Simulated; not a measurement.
## rocksalt-structured ZrS

Level of theory: DFT, PBE, scalar-relativistic, no spin polarisation; plane waves to 420 eV with PAW datasets, 12×12×12 k-mesh, Gaussian smearing of 0.05 eV; PAW files: the program's generated set soft_2.

```yaml
crystal:
  lattice:
    - [0.00000, 2.61341, 2.61341]
    - [2.61341, 0.00000, 2.61341]
    - [2.61341, 2.61341, 0.00000]
  atoms:
    - { symbol: Zr, position: [0.50000, 0.50000, 0.50000] }
    - { symbol: S, position: [0.00000, 0.00000, 0.00000] }
```

The compound is reported in the structure type of the start.

The cell is relaxed to zero pressure at this level.

Path: Γ–X–U | K–Γ–L–W–X, with Γ = (0.000, 0.000, 0.000), X = (0.500, 0.000, 0.500), U = (0.625, 0.250, 0.625), K = (0.375, 0.375, 0.750), L = (0.500, 0.500, 0.500), W = (0.500, 0.250, 0.750) in reciprocal vectors of the calculation's cell.

Bands as a text map, energy in eV from the Fermi level (dashes), each leg drawn with the same width:
```
  2.86 |       ******        *              *      *****
  2.57 | *   *       ***         *       *   ******     
  2.29 |     ********   *   *      *  *      ***  ******
  2.00 |*   *       ****      ***      **  ** *         
  1.71 |    *       * *****            ****    *** *    
  1.43 |   *       *    *  *          ****        *     
  1.14 |                 **       *  *    *        **   
  0.86 |  **     **      *               *       *   *  
  0.57 |      ***        *****       *    **          **
  0.29 |     *            *         *      **   *       
  0.00 |-*--*--------------**----*--*--------***--------
 -0.29 |  **               * *     *            *       
 -0.57 |***                 * ***  *                    
 -0.86 | *              *   **    *              *      
 -1.14 |                     **  *                      
 -1.43 |**            **      ***                 *     
 -1.71 |             *                                  
 -2.00 |  *                                        *    
 -2.29 |   *        *                                   
 -2.57 |           *                                *   
 -2.86 |    *     *                                     
 -3.14 |     *   *                                   *  
 -3.43 |*     ***              *                      **
 -3.71 | *                    * *                       
 -4.00 |  *                  *   *                      
 -4.29 | * *                 *   *                      
 -4.57 |    *******         *     *                   **
 -4.86 |         * *         *                       *  
        Γ      X      UK       Γ       L       W       X
```

(1) By these bands, is it a metal or an insulator, and if it has a gap, where are the band edges on this path?

Answer:

(1) A metal: bands cross the Fermi level.

A formal count (Zr⁴⁺, S²⁻) leaves 2 electrons a formula unit beyond the anions' closed shells. They go into the bands above the anion p states, which fits the metal found.

The PBE single point behind this (2 atoms in its input) needed 5.4 s on 4 threads of Arm Neoverse V1, with a peak memory of 0.36 GiB. Launch command: `dft run input.yaml --threads 4 --pin off --max-ram 7168MiB --backend cpu --events-out ev --progress --plain --runs-dir out`. The host was shared, and the program was a development build.
